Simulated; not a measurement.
**Phonon dispersion of TaBi2O2**

Computed with DFT PBE, scalar-relativistic, plane waves, PAW. Cutoff 420 eV, 8×8×4 k-points (Γ-centred), Gaussian smearing of 0.10 eV. No spin polarisation. Phonons by linear response, acoustic sum rule imposed.

Relaxed structure:
```
CELL_PARAMETERS angstrom
2.69587 -2.72736 0.36384
2.69587 2.72736 0.36384
1.09204 0.00000 8.22481
ATOMIC_POSITIONS crystal
Ta 0.96721 0.03279 0.00000
Bi 0.15841 0.25223 0.59956
Bi 0.74777 0.84159 0.40044
O 0.48573 0.04518 0.95863
O 0.95482 0.51427 0.04137
```

It was reached by relaxing an invented guess, and it needn't be the stable form of this composition. In a metal, frequencies and elastic constants depend on the k mesh and the smearing, soft modes and shear constants most. Some empty bands missed the eigensolver's threshold. Spin–orbit coupling is left out, which matters for heavy elements. The q mesh is coarse, so values between its points are rough.

Force constants from linear response on a 2×2×1 q mesh.

Question: Is the structure dynamically stable on this mesh?

Answer: Yes, on this mesh: no mode is imaginary. Between the mesh points the interpolation dips to 37i cm⁻¹.

Question: Give the frequencies (cm⁻¹; i marks imaginary ones) at the irreducible q points, in fractions of the reciprocal vectors.

Answer:
```csv
q,star,frequencies
0.000 0.000 0.000,1,0 0 0 29 29 70 93 95 114 164 165 281 322 465 468
0.000 -0.500 0.000,2,19 46 49 65 66 70 94 101 132 285 288 297 314 428 811
-0.500 -0.500 0.000,1,15 28 71 78 88 102 106 110 174 175 287 288 401 615 875
```

Run time: the PBE phonon run behind this needed 18 min of wall time on 3 threads of Intel Xeon at 2.5 GHz (Skylake/Cascade Lake), with a peak memory of 1.8 GiB. Command: `dft run input.yaml --threads 3 --pin off --max-ram 7680MiB --backend cpu --events-out ev --progress --plain --runs-dir out`. The host was shared, and the program was a development build.
